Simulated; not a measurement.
SnSe (GeS-type puckered monolayer) at its r2SCAN geometry, run in a PAW code at 3 levels of theory. The cell comes from a prototype generator: it can be a known phase or a hypothetical one. No magnetic order is allowed.

The LDA input:
```yaml
crystal:
  lattice:
    - [4.6057058896, 0.0, 0.0]
    - [0.0, 4.1611566033, 0.0]
    - [0.0, 0.0, 28.9676653036]
  atoms:
    - { symbol: Sn, position: [0.0982839307, 0.0, 0.3782730746] }
    - { symbol: Se, position: [0.5017160693, 0.5, 0.3695634191] }
    - { symbol: Sn, position: [0.5982839307, 0.5, 0.277630665] }
    - { symbol: Se, position: [0.0017160693, 0.0, 0.2863403205] }
  periodic: [true, true, false]
kpoints:
  mp_grid: { grid: [6, 6, 1] }
  band_path:
    path:
      - [0.0, 0.0, 0.0]
      - [0.5, 0.0, 0.0]
      - [0.5, 0.5, 0.0]
      - [0.0, 0.5, 0.0]
      - [0.390625, 0.0, 0.0]
      - [0.0, 0.408854, 0.0]
      - [0.4, 0.0, 0.0]
    npoints: 1
hamiltonian:
  xc: lda
scf:
  occupations: { method: fixed }
  n_extra_bands: 5
output:
  forces: true
  stress: true
  eigenvalues: true
  write_density: true
  write_potential: true
  elf: true
  volumetric_format: npy
```

Main results, then, where recorded, the levels near the gap in eV from the Fermi energy (columns number the bands from 0), one row a point of the path (Γ, X, S, Y, Γ–X (0.78), Y–Γ (0.18), Γ–X (0.80)):
```
Crystal: 4 atoms, lattice volume = 555.167 Å³
Symmetry: 4 space group operations
Space group: Pmn21 (ITA 31)
```
```
Basis set: ecut = 420 eV, 10795 PW (Γ)
k-points: 16 of 36 (time reversal used)
SCF converged after 8 iterations
Free energy (F): -22526.648209 eV
Fermi energy:    -4.925183 eV
--- Forces (eV/Å), atoms counted from 1 ---
  atom   1  Sn    -0.00731      0.00000    -0.24935
  atom   2  Se      0.00731      0.00000    -0.04672
  atom   3  Sn    -0.00731      0.00000      0.24935
  atom   4  Se      0.00731      0.00000      0.04672
--- 2D stress c σ (N/m, compression-positive) ---
       -1.869378       0.000000       0.000000
        0.000000      -1.640793       0.000000
        0.000000       0.000000       0.000000
  P = ½ c Tr σ = -1.7551 N/m
```
```tsv
band_26	band_27	band_28	band_29	band_30	band_31	band_32
-2.588	-1.440	-1.354	-0.023	1.597	3.054	3.491
-1.553	-1.553	-0.245	-0.245	1.774	1.774	2.994
-3.001	-3.001	-1.242	-1.242	3.299	3.299	4.508
-1.665	-1.665	-0.646	-0.646	1.514	1.514	2.515
-1.798	-1.338	-0.709	0.131	1.393	2.427	2.727
-1.815	-1.523	-0.754	-0.454	1.244	2.113	2.405
-1.807	-1.350	-0.685	0.127	1.392	2.377	2.767
```

The LDA gap is indirect, 1.11 eV (Γ–X (0.78 of the way from Γ) to Y–Γ (0.18 of the way from Y)), below the direct gap of 1.26 eV at Γ–X (0.78 of the way from Γ).

**Question.** In the first input these blocks are replaced (the band path and keys that only write files left aside):
```yaml
hamiltonian:
  xc: pbe
scf:
  occupations: { method: fermi_dirac, width: 0.02 }
  n_extra_bands: 10
magnetization:
  noncollinear: true
  spin_orbit: true
```
What comes out?

**Answer.**
```
Basis set: ecut = 420 eV, 10795 PW (Γ)
k-points: 16 of 36 (time reversal used)
SCF converged after 8 iterations
Free energy (F): -22992.723444 eV
Fermi energy:    -3.904669 eV
--- Forces (eV/Å), atoms counted from 1 ---
  atom   1  Sn    -0.13703      0.00000      0.14632
  atom   2  Se      0.13702      0.00000      0.21346
  atom   3  Sn    -0.13703      0.00000    -0.14632
  atom   4  Se      0.13702      0.00000    -0.21346
--- 2D stress c σ (N/m, compression-positive) ---
        0.505779       0.000000       0.000000
        0.000000       0.752630       0.000000
        0.000000       0.000000       0.000000
  P = ½ c Tr σ = 0.6292 N/m
```
```tsv
band_52	band_53	band_54	band_55	band_56	band_57	band_58	band_59	band_60	band_61	band_62	band_63	band_64	band_65
-3.339	-3.339	-2.351	-2.351	-2.052	-2.052	-0.782	-0.782	0.854	0.854	2.337	2.337	2.742	2.742
-2.360	-2.360	-2.360	-2.360	-0.980	-0.980	-0.980	-0.980	1.069	1.069	1.069	1.069	2.271	2.271
-3.853	-3.853	-3.718	-3.718	-2.077	-2.077	-1.953	-1.953	2.508	2.508	2.614	2.614	3.785	3.785
-2.468	-2.468	-2.467	-2.467	-1.432	-1.432	-1.342	-1.342	0.751	0.751	0.894	0.894	1.779	1.779
-2.569	-2.569	-2.142	-2.142	-1.443	-1.443	-0.616	-0.616	0.699	0.699	1.698	1.698	1.980	1.980
-2.664	-2.578	-2.346	-2.312	-1.523	-1.493	-1.209	-1.180	0.504	0.611	1.358	1.464	1.655	1.729
-2.570	-2.570	-2.154	-2.154	-1.418	-1.418	-0.620	-0.620	0.699	0.699	1.651	1.651	2.007	2.007
```
PBE+SOC gives an indirect gap of 1.12 eV, from Γ–X (0.78 of the way from Γ) to Y–Γ (0.18 of the way from Y); the least direct gap is 1.31 eV at Γ–X (0.78 of the way from Γ). The mean in-plane stress at these positions is +0.63 N/m, compression counted positive.

**Question.** Another run on the same cell gave
```
Basis set: ecut = 500 eV, 14199 PW (Γ)
k-points: 16 of 36 (time reversal used)
SCF converged after 8 iterations
Free energy (F): -23035.050365 eV
Fermi energy:    -4.865134 eV
--- Forces (eV/Å), atoms counted from 1 ---
  atom   1  Sn    -0.00174      0.00000    -0.00231
  atom   2  Se      0.00173      0.00000      0.00134
  atom   3  Sn    -0.00174      0.00000      0.00231
  atom   4  Se      0.00173      0.00000    -0.00134
--- 2D stress c σ (N/m, compression-positive) ---
        0.015978       0.000000       0.000000
        0.000000       0.004291       0.000000
        0.000000       0.000000       0.000000
  P = ½ c Tr σ = 0.0101 N/m
```
```tsv
band_26	band_27	band_28	band_29	band_30	band_31	band_32
-2.790	-1.563	-1.531	-0.089	1.900	3.426	3.868
-1.748	-1.748	-0.195	-0.195	2.137	2.137	3.297
-3.164	-3.164	-1.354	-1.354	3.649	3.649	4.892
-1.839	-1.839	-0.646	-0.646	1.879	1.879	2.850
-1.948	-1.532	-0.666	0.131	1.794	2.753	3.122
-1.978	-1.700	-0.761	-0.482	1.615	2.495	2.750
-1.960	-1.545	-0.639	0.130	1.792	2.711	3.156
```
Which level of theory and mesh gave it?

**Answer.** It is r2SCAN, on 6×6×1; the blocks that differ from the first input, but for the band path:
```yaml
hamiltonian:
  xc: r2scan
```
With r2SCAN the valence top lies at Γ–X (0.78 of the way from Γ) and the conduction bottom at Y–Γ (0.18 of the way from Y), 1.48 eV higher; the smallest vertical gap, at Γ–X (0.80 of the way from Γ), is 1.66 eV. The mean stress is close to zero (0.01 N/m).

Totals of different functionals, or with and without spin-orbit coupling, can't be compared.

Only the levels marked +SOC include spin-orbit coupling.

For some runs the program warns that the potential is rough where the density is thin, which bears on empty states near the vacuum.

Run times: 6 timed runs behind this (inputs of 4 atoms) took 13 s to 2.5 min of wall time each (median 39 s), on 4 threads of Arm Neoverse V1. Among them: LDA single point, 13 s; PBE band structure, 15 s; r2SCAN single point, 26 s; PBE relaxation, 51 s; r2SCAN relaxation, 2.5 min. Launch command: `dft run input.yaml --threads 4 --pin off --max-ram 7372MiB --backend cpu --events-out ev --progress --plain --runs-dir out`. This isn't a like-for-like benchmark. The hosts were shared with other jobs. The program was a development build.
